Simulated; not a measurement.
**Calculated ¹⁷O NMR of the central transition for CsMgAsH12O10**

Cell: a measured structure from the Crystallography Open Database (COD), its atoms then relaxed with PBE in this cell.

Space group F-43m (No. 216); a = 10.1609 Å.

| site | Wyckoff | site symmetry | x | y | z |
| --- | --- | --- | --- | --- | --- |
| Cs | 4c | -43m | 0.7500 | 0.2500 | 0.7500 |
| Mg | 4a | -43m | 0.0000 | 0.0000 | 0.0000 |
| H | 48h | ..m | 0.2621 | 0.4431 | 0.5569 |
| As | 4d | -43m | 0.2500 | 0.7500 | 0.2500 |
| O16 | 24f | 2.mm | 0.2050 | 0.5000 | 0.5000 |
| O22 | 16e | .3m | 0.3473 | 0.6527 | 0.3473 |

One atom of each set is listed; the run and its k-mesh use a cell of 25 atoms with edges of 7.18, 7.18, 7.18 Å.

All values are calculated (DFT, r2SCAN, plane waves and PAW, scalar-relativistic, 500 eV cutoff, Γ-centred 4×4×4 k-points, Fermi–Dirac smearing 0.02 eV), not measured.

¹⁷O has I = 5/2 and Q = -25.58 mb (Pyykkö 2018); at 28.2 T its Larmor frequency is ν₀ = 162.8 MHz. Only the quadrupole interaction is simulated: positions count from each site's isotropic chemical shift, and J coupling is left out, as are shift anisotropy and dipolar coupling, which fast spinning averages.

Problem. What does the ¹⁷O spectrum (fast magic-angle spinning) show for each site?

Solution. 

| site | first shell | C_Q (MHz) | η | P_Q (MHz) | δ_QIS (ppm) | breadth (kHz) |
| --- | --- | --- | --- | --- | --- | --- |
| O16 | 2 H at 1.00 Å, 1 Mg at 2.08 Å | 7.78 | 0.76 | 8.50 | -16.4 | 6.07 |
| O22 | 1 As at 1.71 Å; also 3 H at 1.63 Å | -7.92 | 0.00 | 7.92 | -14.2 | 4.95 |

δ_QIS = −(ν_Q²/30ν₀²)[I(I+1) − 3/4](1 + η²/3) × 10⁶ ppm with ν_Q = 3|C_Q|/[2I(2I−1)]; it falls as 1/B₀² in ppm, and the breadth as 1/B₀ in kHz.

An axis of threefold or higher order runs through O22, so V_zz lies along it and η is zero.

The largest force is 0.7 eV/Å, so the atoms aren't at the calculated equilibrium and relaxing them would move these values. The entry's hydrogen positions were far off; the other atoms hardly move on relaxation.

The run took 39 s of wall time (39 s of CPU time) and 1.2 GiB at its peak, on 1 thread of Arm Neoverse V2 (aarch64; 8 cores open to the job, memory cap 3.0 GiB, no GPU), a shared host with a load of 0.4 a core.
